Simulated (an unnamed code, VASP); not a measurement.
One calculation of YN, two programs

```
CELL_PARAMETERS angstrom
-1.74501 1.74501 2.37986
1.74501 -1.74501 2.37986
1.74501 1.74501 -2.37986
ATOMIC_POSITIONS crystal
Y 0.93234 0.93234 0.00000
N 0.56766 0.56766 0.00000
```

Alike in both runs: task relaxation of cell and atoms; functional PBE; k mesh 8 × 8 × 8; occupations gaussian, width 0.1 eV; no spin polarisation.

|  | VASP | unnamed code |
| --- | --- | --- |
| version | VASP 6.6.1 | unnamed code |
| potentials or method | VASP PAW PBE potentials, release 64 (Y_sv, N) | scalar-relativistic, plane waves, PAW |
| plane-wave cutoff (eV) | 600 | 420 |
| valence electrons in the cell | 16 | 16 |

The unnamed code gave:

- gap on the k mesh at the Fermi level, each at its own relaxed structure (eV): 0.21
- relaxed volume (Å³/atom): 14.76
- relaxed cell length with the largest relative difference (Å): 3.469
- energy change over the relaxation (meV/atom): -1220

Task: What did VASP give for the same quantities?

Result: gap on the k mesh at the Fermi level, each at its own relaxed structure (eV): 0.21; relaxed volume (Å³/atom): 14.73; relaxed cell length with the largest relative difference (Å): 3.467; energy change over the relaxation (meV/atom): -1232.

A k mesh can miss the band edges. PBE gaps usually lie below the measured ones, often by a third to a half.

Time and hardware:

|  | VASP | unnamed code |
| --- | --- | --- |
| wall time | not given | 8 s |
| run on | 1 core | 1 thread |
| processor | Intel Xeon Platinum 8488C (Sapphire Rapids) | Intel Xeon 6975P-C (Granite Rapids) |
| launch command | `mpirun -np 1 vasp_std > vasp.out` | `dft run input.yaml --threads 1 --pin off --max-ram 2048MiB --backend cpu --events-out ev --progress --plain --runs-dir out` |

Each time is that of a single run on a shared host, so it is rough. The unnamed code's time covers its whole relaxation, of 7 steps. The unnamed code was a development build.
